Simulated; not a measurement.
# HfB2N4: start and end of a relaxation

The guess for HfB2N4 was made by a generator: species swapped into a database cell of Al2HgTe4 (I-4, No. 82), with B on the Al sites, Hf on the Hg sites and N on the Te sites. Its size is a rough estimate.

start:

Space group I-4 (No. 82). a = 4.540 Å, b = 4.540 Å, c = 8.683 Å, α = 90.00°, β = 90.00°, γ = 90.00°
```
atom  site  symmetry       x       y       z
  Hf    2a      -4.. 0.0000  0.0000  0.0000
   B    2d      -4.. 0.5000  0.0000  0.2500
   B    2b      -4.. 0.5000  0.5000  0.0000
   N    8g         1  0.2577  0.7270  0.1371
```

Computed with DFT PBE, scalar-relativistic, plane waves, PAW. Cutoff 420 eV, Gaussian smearing, Γ-centred meshes. Cell and atoms relax first on a coarse mesh, the cell is then made exact in the group found at 0.06 to 0.08 Å, and last on a converged mesh; the steps can't lower the symmetry of their start. No spin polarisation.

end:

Space group I-4 (No. 82). a = 4.675 Å, b = 4.675 Å, c = 5.771 Å, α = 90.00°, β = 90.00°, γ = 90.00°
```json
{"atom": "Hf", "site": "2a", "symmetry": "-4..", "x": "0.0000", "y": "0.0000", "z": "0.0000"}
{"atom": "B", "site": "2d", "symmetry": "-4..", "x": "0.5000", "y": "0.0000", "z": "0.2500"}
{"atom": "B", "site": "2b", "symmetry": "-4..", "x": "0.0000", "y": "0.0000", "z": "0.5000"}
{"atom": "N", "site": "8g", "symmetry": "1", "x": "0.8469", "y": "0.2406", "z": "0.6341"}
```

The symmetry stays I-4 (No. 82). The volume per atom shrinks by 29.5 %, from 12.8 to 9.0 Å³. The shortest distance goes from 1.92 Å (B–N) to 1.54 Å (B–N). The ratio c/a of the conventional cell changes by a factor of 0.65.

```json
{"Volume per atom": "9.01 Å³", "Density": "6.74 g/cm³", "Formation energy": "−0.52 eV/atom", "Gap on the 10×10×10 mesh of the 7-atom cell": "0 eV (a metal)"}
```

Formation energies are uncorrected and refer to the elements' standard structures at the same level (N₂ as a molecule).

The last run used Gaussian smearing of 0.10 eV. Spin–orbit coupling, which can matter for Hf, is left out. A structure relaxed within its symmetry needn't be a true minimum. Another cell of the same search, in P1, lies 0.32 eV/atom lower, so this cell isn't the stable form at this level.

Timing: 3 of the runs behind this (PBE cell relaxation; inputs of 7 atoms) needed 39 s to 2.2 min of wall time each, on one thread of AMD EPYC 9R45 (Zen 5). Launch command: `dft run input.yaml --threads 1 --pin off --max-ram 2560MiB --backend cpu --events-out ev --progress --plain --runs-dir out`. The hosts were shared, and the program was a development build.
